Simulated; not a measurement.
System: BaO (rock salt type, first atom moved by 0.06 Å along [111]), 2 atoms in the cell.

```
Ba O
1.0
     0.00000    2.79500    2.79500
     2.79500    0.00000    2.79500
     2.79500    2.79500    0.00000
Ba O
1 1
Direct
  0.00620 0.00620 0.00620
  0.50000 0.50000 0.50000
```

Code and potentials: built-in PAW hard set, 700 eV. Settings: k-mesh 4×4×4 Γ-centred; Fermi–Dirac smearing of 0.05 eV; no spin polarisation; no spin–orbit coupling. For HSE06: exchange singularity: Wigner-Seitz. For PBE0: exchange singularity: Wigner-Seitz.

Plain PBE gives:

| Property | Result |
| --- | --- |
| Pressure | -0.55 GPa |
| Gap on the mesh | 2.14 eV |

```
atom  Fx (eV/Å)  Fy (eV/Å)  Fz (eV/Å)
 Ba1     -0.006     -0.006     -0.006
  O2      0.006      0.006      0.006
```

Task: What changes under HSE06?

Result: The pressure falls by 1.63 GPa to -2.18 GPa; the gap increases by 1.273 eV to 3.416 eV; the forces move by 5 meV/Å (rms):

| atom | Fx (eV/Å) | Fy (eV/Å) | Fz (eV/Å) |
| --- | --- | --- | --- |
| Ba1 | -0.009 | -0.009 | -0.009 |
| O2 | 0.009 | 0.009 | 0.009 |

Task: What changes under PBE0?

Result: The pressure drops by 1.656 GPa to -2.203 GPa; the gap increases by 2.01 eV to 4.15 eV; the forces move by 8 meV/Å (rms):

```tsv
atom	Fx (eV/Å)	Fy (eV/Å)	Fz (eV/Å)
Ba1	-0.010	-0.010	-0.010
O2	0.010	0.010	0.010
```

The stress includes the program's correction for the finite plane-wave basis.

A gap read on the mesh is an upper bound of this method's gap, since the mesh can miss a band edge. The k-mesh is modest, so these values aren't fully converged in k. Spin–orbit coupling is left out; with heavy elements it can shift the gap and split levels by tenths of an eV. Potentials made with PBE were used with another functional (at least in: built-in PAW hard set, 700 eV (HSE06); built-in PAW hard set, 700 eV (PBE0)). Semilocal functionals give gaps that mostly lie well below measured ones.

One of the runs behind this (2 atoms in its input), took 2.8 s (wall time) on one thread (processor not recorded). The command was `dft run input.yaml --threads 1`. The host was shared, and the program was a development build.
